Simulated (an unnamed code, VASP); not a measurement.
## SiO: VASP beside the unnamed code

```xyz
2
Lattice="2.6663 0.0000 0.0000 -1.3332 2.3091 0.0000 0.0000 0.0000 3.0920" Properties=species:S:1:pos:R:3 pbc="T T T"
Si    1.3332    0.7697    0.0000
O     0.0000    0.0000    1.5460
```

The cell comes from a database or a generator and needn't be the stable form of this composition.

Alike in both runs: functional PBEsol; k mesh 18 × 18 × 14; occupations gaussian, width 0.1 eV; no spin polarisation.

The unnamed code relaxed the structure, and its values are those at the end. VASP's run is a single point on that final structure, the one shown.

|  | VASP | unnamed code |
| --- | --- | --- |
| version | VASP 6.6.1 | unnamed code |
| potentials or method | VASP PAW PBE potentials, release 64 (Si, O) | scalar-relativistic, plane waves, PAW |
| plane-wave cutoff (eV) | 520 | 420 |
| valence electrons in the cell | 10 | 10 |

The unnamed code gave:

| Item | Value |
| --- | --- |
| gap on the k mesh at the Fermi level (eV) | none |
| pressure (GPa) | 0.0 |

Task: Which values does VASP return?

Result: gap on the k mesh at the Fermi level (eV): none; pressure (GPa): 0.2.

A gap of «none» marks a metal or a gap that the smearing closes.

Caveats: the PAW data sets were made with another functional, which shifts forces and pressure a little (VASP).
